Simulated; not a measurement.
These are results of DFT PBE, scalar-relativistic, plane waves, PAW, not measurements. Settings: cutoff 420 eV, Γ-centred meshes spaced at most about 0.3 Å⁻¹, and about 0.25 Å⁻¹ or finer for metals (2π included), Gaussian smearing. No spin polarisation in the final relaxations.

All energies are static (0 K, no zero-point motion). All come from trial cells, and lower structures may exist.

Question: These unrelaxed guesses for P are each relaxed within their symmetry. Order them by the energy at which they end, lowest first.
A.

```
P
1.0
     3.78983    0.00000    0.00000
     0.00000    3.75295    0.00000
     0.00000    0.00000    5.05160
P
6
Direct
  0.00000 0.26404 0.27276
  0.50000 0.73596 0.77276
  0.50000 0.26404 0.22724
  0.00000 0.73596 0.72724
  0.50000 0.00000 0.00000
  0.00000 0.00000 0.50000
```

B.

```
P
1.0
    -2.99291    2.99291    2.99291
     2.99291   -2.99291    2.99291
     2.99291    2.99291   -2.99291
P
8
Cartesian
  2.1015 2.1015 2.1015
  0.8914 3.8843 -0.8914
  -0.8914 0.8914 3.8843
  3.8843 -0.8914 0.8914
  0.8914 0.8914 0.8914
  -0.8914 2.1015 0.8914
  0.8914 -0.8914 2.1015
  2.1015 0.8914 -0.8914
```

Answer: B (ends in Ia-3, 0 meV/atom), A (ends in Cmmm, 60 meV/atom).

Cells relaxed within their symmetry can be saddle points. The part of the Crystallography Open Database at hand lists P in space groups No. 2, 13, 64, 123; no cell shown has one of them. Some candidate types were left out of the draw beforehand, so a known form may be missing.

Run times: of two of the runs behind this (PBE cell relaxation; inputs of 3 to 8 atoms), the shorter took 39 s of wall time and the longer 45 s, on one thread of Intel Xeon or Intel Xeon Platinum 8488C (Sapphire Rapids). Launch command: `dft run input.yaml --threads 1 --pin off --max-ram 2560MiB --backend cpu --events-out ev --progress --plain --runs-dir out`. The hosts were shared with other jobs. The program was a development build.
